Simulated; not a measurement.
# Forms of Ti3C2: one energy to predict

Level of theory: DFT PBE, scalar-relativistic, plane waves, PAW. All cells share a 420 eV cutoff and Γ-centred k meshes spaced at most about 0.3 Å⁻¹ (about 0.25 or finer for metals, 2π included). No spin polarisation.

These are static total energies at zero pressure. Rows are sorted by volume; energies count from the lowest form computed. Coordination counts C atoms around Ti (those within 1.25 times the shortest such distance or 1.15 times the sum of covalent radii, 1.27 where that leaves under three; a slash parts the counts of unlike sites). The table shows 5 of 11 forms computed.

```csv
row,form,source,atoms,coordination,V (Å³/atom),gap on mesh (eV),ΔE (meV/atom)
1,Amm2,invented,5,Ti 4,11.3,0,?
2,P-3m1,invented,5,Ti 3/6,12.1,0,0
3,P6_3/mmc,Materials Project,10,Ti 3/6,12.4,0,36
4,R-3m,invented,5,Ti 3/6,12.4,0,36
5,P4mm,invented,5,Ti 2/4,14.3,0,721
```

The cell of row 1:

```cif
data_structure
_symmetry_space_group_name_H-M 'Amm2'
_symmetry_Int_Tables_number 38
_cell_length_a 3.3070
_cell_length_b 5.7218
_cell_length_c 5.9810
_cell_angle_alpha 90.000
_cell_angle_beta 90.000
_cell_angle_gamma 90.000
_cell_volume 113.17
loop_
_atom_site_label
_atom_site_type_symbol
_atom_site_symmetry_multiplicity
_atom_site_Wyckoff_symbol
_atom_site_fract_x
_atom_site_fract_y
_atom_site_fract_z
_atom_site_occupancy
Ti1 Ti 4 e 0.50000 0.19871 0.89972 1
Ti2 Ti 2 a 0.00000 0.50000 0.73205 1
C1 C 4 d 0.00000 0.62895 0.11487 1
```

Problem. Estimate the missing energy, and say where the row ranks.

Solution. 0.73 eV/atom, which puts it above row 5, the highest in the table. Counting C atoms around Ti, row 1 has Ti 4 and the lowest form (row 2) has Ti 3/6. Row 1 holds C–C pairs (shortest 1.48 Å); in the lowest form (row 2) the shortest C–C distance is 3.10 Å.

The lowest form is an invented cell; the lowest one relaxed from a database has space group P6_3/mmc (No. 194) and lies 36 meV/atom higher.

For metals, differences of a few meV/atom aren't resolved. Cells relaxed within their symmetry can be saddle points. Some candidate types were left out of the draw beforehand, so a known form may be missing.

The dense Amm2 form pays heavily for its C–C pairs. At 1.48 Å these are real covalent bonds, close to single, and they explain how the smallest volume can go with so high an energy. Loss of Ti–C contacts probably isn't the main cost: in a slab with two outer Ti atoms for each inner one, Ti 3/6 averages to the same count as Ti 4. Pairing instead ties up carbon 2p states that would otherwise mix with Ti 3d, and titanium carbides gain most of their cohesion from that mixing around isolated carbon atoms.

The lowest form is probably rock-salt TiC with ordered, empty carbon layers, and the two forms at 36 meV/atom may differ from it mainly in how the metal layers stack across the gap. P4mm is as unfavourable as Amm2 to within the resolution, so their order shouldn't be pressed. None of this shows that an ordered Ti3C2 would survive against disordered, carbon-deficient TiC, the familiar bulk phase near this composition.
